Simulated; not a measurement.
Theory: DFT PBE, scalar-relativistic, plane waves, PAW. Settings: cutoff 420 eV, Γ-centred meshes spaced at most about 0.3 Å⁻¹, and about 0.25 Å⁻¹ or finer for metals (2π included), Gaussian smearing. Collinear spin in cells that started with moments and kept them past the coarse steps, no spin elsewhere.

All energies are static (0 K, no zero-point motion).

Two relaxed structures of NbVS3:

A. (site moments V 3.2 μB)

```
CELL_PARAMETERS angstrom
4.77231 0.00000 0.00000
0.00000 4.77231 0.00000
0.00000 0.00000 4.77231
ATOMIC_POSITIONS crystal
Nb 0.50000 0.50000 0.50000
V 0.00000 0.00000 0.00000
S 0.00000 0.50000 0.50000
S 0.50000 0.00000 0.50000
S 0.50000 0.50000 0.00000
```

B. (site moments Nb -0.1; V 2.0 μB)

```
CELL_PARAMETERS angstrom
4.64911 0.00000 0.00000
0.00000 4.64911 0.00000
0.00000 0.00000 6.37101
ATOMIC_POSITIONS crystal
Nb 0.00000 0.00000 0.49718
V 0.50000 0.50000 0.41238
S 0.50000 0.00000 0.34678
S 0.00000 0.00000 0.83483
S 0.00000 0.50000 0.34678
```

**Question.** Which form is favoured at zero pressure, and by what margin per atom?

**Answer.** B is lower, by 0.51 eV/atom. A has the cubic perovskite type, space group Pm-3m (No. 221), 21.7 Å³/atom and no gap on its mesh; B has space group P4mm (No. 99), 27.5 Å³/atom and no gap. Counting S atoms around Nb and V (those within 1.25 times the shortest such distance or 1.15 times the sum of covalent radii, 1.27 where that leaves under three; a plus sign parts nearer from farther groups; the shortest distance is added where it exceeds 1.18 times the sum of covalent radii), A has Nb 6, V 12 from 3.4 Å and B has Nb 1+4, V 4. In A, Nb is surrounded by 6 S at 2.39 Å; around V lie 12 S at 3.37 Å; S has 2 Nb at 2.39 Å, 4 V at 3.37 Å and 8 S at 3.37 Å. In B, Nb is surrounded by 1 S at 2.15 Å, 4 S at 2.51 Å and 4 V at 3.33 Å; V has 4 S at 2.36 Å and 4 Nb at 3.33 Å; around S on a site of symmetry 2mm lie 2 V at 2.36 Å and 2 Nb at 2.51 Å; 1 more site not described. Both come from invented guesses.

No dispersion correction is applied, so the spacing and binding between layers, chains or molecules are poorly described (P4mm), and this can change margins and order among such cells. No Hubbard U is applied to the 3d shell of V. Another magnetic order may lie lower. Cells relaxed within their symmetry can be saddle points.

Timing: of two of the runs behind this (PBE cell relaxation; inputs of 5 atoms), the shorter needed 27 s of wall time and the longer 58 s, on one thread of AMD EPYC 9R45 (Zen 5). Launch command: `dft run input.yaml --threads 1 --pin off --max-ram 2560MiB --backend cpu --events-out ev --progress --plain --runs-dir out`. The hosts were shared, so the times are rough. The program was a development build.
